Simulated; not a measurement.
The cell below belongs to a search over invented structures; it isn't taken from experiment.

Input and command of a plane-wave DFT calculation:

```yaml
crystal:
  lattice:
    - [-2.3521750872, 4.013102507, -0.0594823752]
    - [-2.4246421092, -4.0554248039, 0.0202826117]
    - [2.1837003017, -0.040840261, 5.98077845]
  atoms:
    - { symbol: Al, position: [0.1260373804, 0.1307839929, 0.3959708064] }
    - { symbol: Al, position: [0.6318734883, 0.6272773339, 0.9100893047] }
    - { symbol: B, position: [-0.0035776933, 0.3325596372, 0.0163694805] }
    - { symbol: B, position: [0.5127821899, 0.8565880606, 0.5306101089] }
    - { symbol: B, position: [0.3658918012, 0.0097566392, 0.0111357984] }
    - { symbol: B, position: [0.8458404205, 0.5179468926, 0.5278023037] }
    - { symbol: "N", position: [0.8072108928, 0.1969221223, 0.4877074519] }
    - { symbol: "N", position: [0.2709109381, 0.648812116, 0.9949124171] }
    - { symbol: "N", position: [0.0502769997, 0.0649948539, 0.0781749347] }
    - { symbol: "N", position: [0.5854949541, 0.5564147936, 0.5736659381] }
    - { symbol: "N", position: [0.1519115292, 0.7774948624, 0.4940289299] }
    - { symbol: "N", position: [0.6580480588, 0.2831496553, 0.9876354057] }
basis:
  ecutwfc: 420
kpoints:
  mp_grid: { grid: [4, 4, 2] }
hamiltonian:
  xc: pbe
scf:
  occupations: { method: gaussian, width: 0.1 }
  lower_state_search: "off"
output:
  forces: true
  stress: true
  eigenvalues: true
relax:
  adjacent_minimum: "off"
  f_tol: 0.025
  max_steps: 60
  cell: { stress_tol: 0.25 }
```

```bash
dft run input.yaml --threads 1 --pin off --max-ram 2560MiB --backend cpu --events-out ev --progress --plain --runs-dir out
```

Processor: Arm Neoverse V2, 1 thread, on a host shared with other jobs.

Estimate time, memory and problem size.

About 61 s, peak memory 0.35 GiB. It solves 36 bands at 20 k points (after reduction by symmetry) with about 2153 plane waves (on the last cell), in 52 SCF iterations over 9 ionic steps.
